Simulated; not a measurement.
All numbers below come from DFT PBE, scalar-relativistic, plane waves, PAW. Cutoff 420 eV, Γ-centred meshes of about 0.25 Å⁻¹ or finer for metals and 0.3 Å⁻¹ for insulators (2π included), Gaussian smearing. Collinear spin where magnetic atoms keep a moment.

These are static total energies at zero pressure.

Compare these two cells of TlCrF4, each relaxed at this level.

1. (ferromagnetic moments up to 2.2 μB) Space group I4/mmm (No. 139), tetragonal, a = 6.399 Å, c = 8.307 Å. Cr is surrounded by 4 F at 1.82 Å; around Tl lie 4 F at 2.70 Å; F has 1 Cr at 1.82 Å, 2 F at 2.57 Å and 1 Tl at 2.70 Å.

2. (ferromagnetic moments up to 2.3 μB) Space group P4/mmm (No. 123), tetragonal, a = 3.864 Å, c = 6.576 Å. Around Cr lie 6 F at 1.90–1.93 Å; around Tl lie 8 F at 3.07 Å (long contacts); F on a site of symmetry 4mm has 1 Cr at 1.90 Å, 5 F at 2.71–2.78 Å and 4 Tl at 3.07 Å; F on a site of symmetry mmm is surrounded by 2 Cr at 1.93 Å.

Question: Which form is favoured at zero pressure, and by what margin per atom?

Answer: Cell 2 is lower, by 288 meV/atom. Cell 1 has space group I4/mmm (No. 139), 28.4 Å³/atom and a gap of 0.39 eV on its mesh; cell 2 has space group P4/mmm (No. 123), 16.4 Å³/atom and a gap of 0.44 eV. Counting F atoms around Cr and Tl (those within 1.25 times the shortest such distance or 1.15 times the sum of covalent radii; a plus sign parts nearer from farther groups; the shortest distance is added where it is long for a bond), cell 1 has Tl 4 from 2.7 Å, Cr 4 and cell 2 has Tl 8+8 from 3.1 Å, Cr 6. Both come from trial cells of a structure search.

No dispersion correction is applied, so the spacing and binding between layers, chains or molecules are poorly described (I4/mmm, P4/mmm), and this can change margins and order among such cells. These runs have no spin–orbit coupling, which can matter for Tl. Kohn–Sham gaps at this level usually fall short of measured ones. The missing spin–orbit coupling can work the other way here. No Hubbard U is applied to the 3d shell of Cr. The magnetic state reached may not be the lowest. Small gaps are read on the mesh alone, and bands can cross between its points. Cells relaxed within their symmetry can be saddle points. Some structure types and database cells were kept out of the candidates from the start, so a known form may be missing.

Of two of the runs behind this (PBE cell relaxation; inputs of 6 atoms), the shorter needed 44 s of wall time and the longer 77 s, on one thread of Intel Xeon 6975P-C (Granite Rapids). Launch command: `dft run input.yaml --threads 1 --pin off --max-ram 2560MiB --backend cpu --events-out ev --progress --plain --runs-dir out`. The hosts were shared with other jobs. The program was a development build.
